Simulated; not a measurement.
**Turning moments in Co**

System: Co, a test cell of our own (not relaxed); the cell holds 4 atoms. It is a slab with vacuum.

```
CELL_PARAMETERS angstrom
2.50700 0.00000 0.00000
-1.25350 2.17113 0.00000
0.00000 0.00000 14.50000
ATOMIC_POSITIONS crystal
Co 0.34643 0.67977 0.30310
Co 0.67977 0.34643 0.44310
Co 0.34643 0.67977 0.58310
Co 0.67977 0.34643 0.72310
```

Site labels below count the atoms in this order, from 1.

Computed with DFT, PBE, PAW (an earlier, harder data set), plane waves, scalar-relativistic (development build ahead of 0.2.0).

```
Plane-wave cutoff : 900 eV
k-point mesh      : 4×4×1 (Γ-centred)
Occupations       : Gaussian smearing, 0.1 eV
```

Site vectors of these older runs were integrated over wider regions than atomic spheres, and need not add up to the total.

The mesh is coarse, so energy differences (and at times their sign) aren't converged.

Spins are non-collinear; moments are vectors (x, y, z) in μB. Without spin–orbit coupling a common rotation of all moments costs nothing, so only their relative directions matter.

The default search runs further SCF cycles only where the state itself hints at a lower one. With a search on, the program may also reshape the start on open shells.

A converged state need not be the lowest one of the cell; “lowest” counts the 2 runs made.

```tsv
starting vectors	settings	outcome	final moments	F − F(lowest) (meV/atom)
Co1 (0.00, 0.00, 1.70), Co2 (0.50, 0.05, -1.62), Co3 (0.17, 0.10, 1.69), Co4 (0.33, 0.15, -1.66)	default search for lower states	not converged after 100 iterations	-	-
Co1 (0.00, 0.00, 1.70), Co2 (0.50, 0.05, -1.62), Co3 (0.17, 0.10, 1.69), Co4 (0.33, 0.15, -1.66)	preconditioner LDOS, default search for lower states	converged in 59 iterations	Co1 (1.68, 0.48, 0.19), Co2 (1.56, 0.45, 0.18), Co3 (1.56, 0.45, 0.18), Co4 (1.68, 0.49, 0.19) μB (all parallel)	0.0
```

Of two timed runs behind this (inputs of 4 atoms; 1 unconverged or failed), the shorter lasted 1.7 min of wall time and the longer 2.2 min, on 4 threads (processor not recorded).
